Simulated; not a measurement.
Two states of VO₂

```
CELL_PARAMETERS angstrom
4.65967 0.00000 0.00000
0.00000 4.65967 0.00000
0.00000 0.00000 3.06304
ATOMIC_POSITIONS crystal
V 0.00000 0.00000 0.00000
V 0.50000 0.50000 0.50000
O 0.30400 0.30400 0.00000
O 0.69600 0.69600 0.00000
O 0.80400 0.19600 0.50000
O 0.19600 0.80400 0.50000
```

Single point with PBE, with U_eff = 4.76 eV on V d (all-electron-ortho-atomic projectors). Cutoff 420 eV, PAW datasets, 5×5×8 Γ-centred k mesh, fermi-dirac filling (width 0.0671 eV).

State A: V1 up, V2 up (collinear spin). State B: V1 up, V2 down (collinear spin).

Task: Which state is lower, and how do they differ?

Result: State A is lower by 6.7 meV an atom at zero smearing.

```csv
state,free energy (meV/atom),largest moment in a small sphere (μB),net moment (μB/cell),gap on mesh (eV),pressure (GPa),largest force (eV/Å)
A,0.0,0.96,2.00,0.93,-15.3,0.16
B,6.7,0.90,0.00,1.30,-15.5,0.17
```

Origin: a known structure type with other elements, at an estimated volume, so it need not be a known compound. Caveats: atoms or cell far from equilibrium; an odd or shifted mesh can miss the band edges, so this level's true gap may be smaller.

Of two timed runs behind this (inputs of 6 atoms), the shorter took 59 s of wall time and the longer 62 s, on one thread (processor not recorded). The program was a development build.
